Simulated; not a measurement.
The calculation used DFT PBE, scalar-relativistic, plane waves, PAW. All cells share a 420 eV cutoff and Γ-centred k meshes spaced at most about 0.3 Å⁻¹ (about 0.25 or finer for metals, 2π included). Spin is collinear.

Each guess is relaxed in cell and atoms at zero pressure, on a coarse mesh first where it starts far from rest and then on a converged one. The steps can't lower the symmetry of the start, but it can rise. Energies are static (0 K, no zero-point motion).

Two unrelaxed guesses for Yb2Ti:

A.

```xyz
6
Lattice="-3.3055 3.3055 2.7758 3.3055 -3.3055 2.7758 3.3055 3.3055 -2.7758" Properties=species:S:1:pos:R:3 pbc="T T T"
Yb    2.2034    1.1021    0.0000
Yb    2.2034   -1.1022    2.7758
Yb    1.1021    2.2034    2.7758
Yb    1.1022    4.4077    0.0000
Ti    0.0000    0.0000    4.1637
Ti    0.0000    0.0000    1.3879
```

B.

```xyz
3
Lattice="4.0118 0.0000 0.0000 -2.0059 3.4743 0.0000 0.0000 0.0000 3.9987" Properties=species:S:1:pos:R:3 pbc="T T T"
Yb    0.0000    2.3162    1.9993
Yb    2.0059    1.1581    1.9993
Ti    0.0000    0.0000    0.0000
```

Question: Which guess leads to the lower structure, and by how much?

Answer: A ends lower, by 92 meV/atom. A: I4/mcm at 20.2 Å³/atom → I4/mcm at 28.7 Å³/atom; B: P6/mmm at 18.6 Å³/atom → P6/mmm at 26.1 Å³/atom. Counting all near atoms (those within 1.25 times the shortest distance at each site; a plus sign parts nearer from farther groups), the end of A has Yb 11, Ti 2+8 and the end of B has Yb 5+6, Ti 2+12. End of A. Conventional cell: a = 7.924 Å, c = 5.481 Å. Yb has 4 Ti at 3.28 Å, 7 Yb at 3.40–3.74 Å and 4 Yb at 4.21 Å; Ti is surrounded by 2 Ti at 2.74 Å and 8 Yb at 3.28 Å. End of B. Conventional cell: a = 5.367 Å, c = 3.144 Å. Yb is surrounded by 5 Yb at 3.10–3.14 Å and 6 Ti at 3.47 Å; around Ti lie 2 Ti at 3.14 Å and 12 Yb at 3.47 Å.

Ends held by symmetry can be saddle points. Neither end is the lowest form computed: that has Yb and Ti ordered on fcc sites, space group P-3m1 (No. 164) and lies 11 meV/atom below the better end. Even the lowest of the cells shown lies +0.32 eV/atom against the elements. The 4f shell of Yb is treated without a Hubbard U. The magnetic state reached may not be the lowest. Some structure types and database cells were kept out of the candidates from the start, so a known form may be missing.
